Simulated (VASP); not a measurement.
Here is a VASP 6.6.1 calculation.

The input INCAR:

```
SYSTEM = AlH3
  PREC = Accurate
  ENCUT = 520
  EDIFF = 1E-6
  ISMEAR = 0
  SIGMA = 0.1
  LREAL = .FALSE.
  LASPH = .TRUE.
  NELM = 80
  ALGO = Fast
  ISIF = 2
  LWAVE = .FALSE.
  LCHARG = .TRUE.
  GGA = PE
  LELF = .TRUE.
  LVHAR = .TRUE.
  NBANDS = 21
```

Contents of KPOINTS:

```
regular mesh
0
G
  4 3 3
  0 0 0
```

POSCAR

```
AlH3
1.0
   -0.0003288210      0.0008541710      3.4294671817
    6.5881037458      0.0007390213     -0.0006645161
   -3.2934092611      5.7045401092      0.0017196865
Al H
3 9
Direct
    0.9999295304      0.5004009364      0.0003417874
   -0.0001882540      0.5001449944      0.5000724971
   -0.0001472111      1.0005857550      0.5003823875
    0.4999882940      0.4996275489     -0.0004803584
   -0.0006612289      0.5870064971      0.7935040583
   -0.0005536950      0.4131903451      0.2066672120
   -0.0004162998      0.2067938124      0.7936822923
    0.0010931164      0.7933775287      0.2070420134
    0.4998711993      0.4991176081      0.4998638731
    0.0007117851      0.2066221895      0.4130409625
    0.0003998520      0.7932173729      0.5862833855
    0.4999729115      0.9999154113      0.4995998893
```

Potentials or basis: VASP PAW PBE potentials, release 64 (Al, H).

The run is started by

```sh
$ cat potpaw_PBE.64/Al/POTCAR potpaw_PBE.64/H/POTCAR > POTCAR
$ mpirun -np 1 vasp_std > vasp.out
```

Problem. Estimate the band gap on the k mesh.

Solution. 2.20 eV, indirect (least direct gap 2.98 eV).

Problem. Estimate the pressure.

Solution. -0.2 GPa.

Problem. What does it give for the largest force?

Solution. 0.011 eV/Å.

Forces on the atoms (eV/Å):
```
Al  -0.006 -0.008  0.002
Al  -0.008 -0.001  0.002
Al  -0.007 -0.007  0.003
H    0.002  0.005 -0.003
H   -0.001  0.001  0.003
H    0.002 -0.003  0.002
H    0.002  0.000  0.002
H    0.005 -0.003 -0.006
H    0.008  0.002  0.000
H    0.000  0.002 -0.004
H    0.001  0.007 -0.003
H    0.000  0.006  0.002
```

Caveat: the k mesh is coarse (spacing up to 0.46 Å⁻¹), so the values aren't converged; an odd mesh through Γ misses points on the zone boundary, where band edges often lie.

Timing: the PBE single point behind this (12 atoms in its input) took 36 s of wall time on one MPI rank of Intel Xeon 6975P-C (Granite Rapids). The host was shared with other jobs, which can slow a run.
